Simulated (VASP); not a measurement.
**TiI2: changing the choice of potentials or basis**

The cell as given:

The structure is cubic, space group Fm-3m (No. 225). The conventional cell has a = 7.334 Å, b = 7.334 Å, c = 7.334 Å, α = 90.00°, β = 90.00°, γ = 90.00°. Ti (site symmetry m-3m) is surrounded by 8 I at 3.18 Å. Around I (site symmetry -43m) lie 4 Ti at 3.18 Å.

The cell comes from a database or a generator and needn't be the stable form of this composition.

Kept alike: task relaxation of cell and atoms; functional PBE; k mesh 6 × 6 × 6; occupations fermi-dirac, width 0.05 eV; no spin polarisation. Program: VASP, cutoff 600 eV. The mesh is that of the run's cell of 3 atoms. No spin-orbit coupling.

```csv
choice of potentials or basis,volume (Å³/atom)
"I, Ti",30.049
"I, Ti_pv",30.132
"I, Ti_sv",30.138
"I_GW, Ti_sv_GW",29.939
```

The relaxations keep at least the cell's symmetry (Fm-3m). For a metal such a mesh leaves the last digits unconverged. Relaxations stop with a little pressure left, so the last digits of a volume or edge aren't settled.

The volume runs from 29.939 (I_GW, Ti_sv_GW) to 30.138 Å³/atom (I, Ti_sv).

Cost: 4 timed runs behind this (PBE cell relaxation; inputs of 3 atoms) took 45 to 67 s of wall time each, on one MPI rank of Intel Xeon 6975P-C (Granite Rapids). Launch command: `mpirun -np 1 vasp_std > vasp.out`. The hosts were shared with other jobs.
